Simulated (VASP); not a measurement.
**SrTe: single point with PBE**

The system is SrTe.

```xyz
2
Lattice="0.0000 3.7248 3.5911 3.7248 0.0000 3.5911 3.7248 3.7248 0.0000" Properties=species:S:1:pos:R:3 pbc="T T T"
Sr    0.0000    0.0000    0.0000
Te    1.8624    1.8624    1.7956
```

The cell was built by a generator and needn't be a form met in nature.

The cell isn't the ideal one: uniaxial_z strain -3.6%.

| Item | Value |
| --- | --- |
| Program | VASP 6.6.1 |
| Task | single point |
| Functional | PBE |
| Potentials or basis | VASP PAW PBE potentials, release 64 (Sr_sv, Te) |
| Cutoff | 520 eV |
| k mesh | 6 × 6 × 6 |
| Occupations | fermi-dirac, width 0.02 eV |
| Spin | no spin polarisation |

| Item | Value |
| --- | --- |
| Pressure | 1.1 GPa |
| Band gap on the k mesh | 2.81 eV, indirect (least direct gap 2.99 eV) |

Levels at points of the mesh, in eV from the valence-band top:
```
           k point  band 4  band 5  band 6  band 7  band 8  band 9  band 10  band 11  band 12  band 13
(0.00, 0.00, 0.00)  -16.16   -8.80   -0.22   -0.22   -0.18    2.81     4.76     4.97     6.85     6.85
(0.50, 0.00, 0.00)  -16.17   -8.56   -1.05   -0.14   -0.06    4.37     4.91     4.94     5.11     5.90
(0.50, 0.50, 0.00)  -16.18   -8.48   -1.13   -0.09   -0.09    3.14     4.23     5.73     5.73     5.79
(0.50, 0.00, 0.50)  -16.18   -8.48   -1.19   -0.02    0.00    3.08     4.24     5.67     5.73     5.82
```

Run time: 18 s on 1 thread of Intel(R) Xeon(R) 6975P-C (Granite Rapids) (shared host), peak memory 0.26 GiB.

Caveat: spin-orbit coupling is left out, which moves the levels of the heavy elements. A k mesh can miss the band edges.
